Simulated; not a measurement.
# CaAt2 (space group P-3m1, from a cell of CaI2)

Level of theory: DFT, PBEsol, scalar-relativistic, no spin polarisation; plane waves to 600 eV with PAW datasets, 6×6×4 k-mesh, Gaussian smearing of 0.05 eV; PAW files: the program's generated set soft_2.

```
Ca At
1.0
     4.50417    0.00000    0.00000
    -2.25208    3.90072    0.00000
     0.00000    0.00000    7.30280
Ca At
1 2
Direct
  0.00000 0.00000 0.00000
  0.33333 0.66667 0.25597
  0.66667 0.33333 0.74403
```

The start was a prototype's sites filled with these elements, not a measured cell.

The cell is relaxed to zero pressure at this level.

The cell has space group P-3m1 (read at 0.01 Å). In it the stress is 0.04, 0.04, -0.04, 0.00, 0.00, 0.00 GPa, so the shape isn't fully relaxed, and the largest force component 0.008 eV/Å. Each change below starts from this cell, without further relaxation. Stress is in GPa, positive in compression, in the order xx, yy, zz, yz, xz, xy; energies are counted from the cell above.

What happens when atom 1 (Ca) is moved by 0.20 Å along z?

The energy changes by 105.4 meV per cell, and the force on it along the shift is -1.046 eV/Å (−F/u = 5.23 eV/Å²). Stress: 0.45, 0.45, -0.16, 0.00, 0.00, 0.00. The gap on the mesh goes from 2.96 eV to 2.77 eV.
```tsv
atom	Fx (eV/Å)	Fy	Fz
Ca1	0.000	0.000	-1.046
At2	0.000	0.000	0.576
At3	0.000	0.000	0.471
```

What stress follows from an engineering strain of 2 % in xy, atoms carried along?

0.04, 0.05, -0.04, 0.00, 0.14, -0.24 GPa; the energy changes by 1.9 meV per cell.
| atom | Fx (eV/Å) | Fy | Fz |
| --- | --- | --- | --- |
| Ca1 | 0.000 | 0.000 | 0.000 |
| At2 | 0.028 | -0.001 | 0.010 |
| At3 | -0.028 | 0.001 | -0.010 |
The change of the stress over the strain gives a clamped-atom stiffness of about 11.9 GPa for this component.
In a harmonic crystal the energy would rise by V(½Cε² − σ₀ε), with σ₀ the stress of the unstrained cell, = 1.9 meV, which matches.

Kohn–Sham gaps of semilocal functionals lie under measured ones, often by a third or more. For elements this heavy, spin–orbit coupling would shift levels and gaps; it isn't included here. The cutoff lies a little under the one recommended for one of the datasets.

Run times: 3 timed runs behind this (PBEsol single point; inputs of 3 atoms) took 6 to 20 s of wall time each, on 4 threads of Arm Neoverse V1. Launch command: `dft run input.yaml --threads 4 --pin off --max-ram 4096MiB --backend cpu --events-out ev --progress --plain --runs-dir out`. The hosts were shared, and the program was a development build.
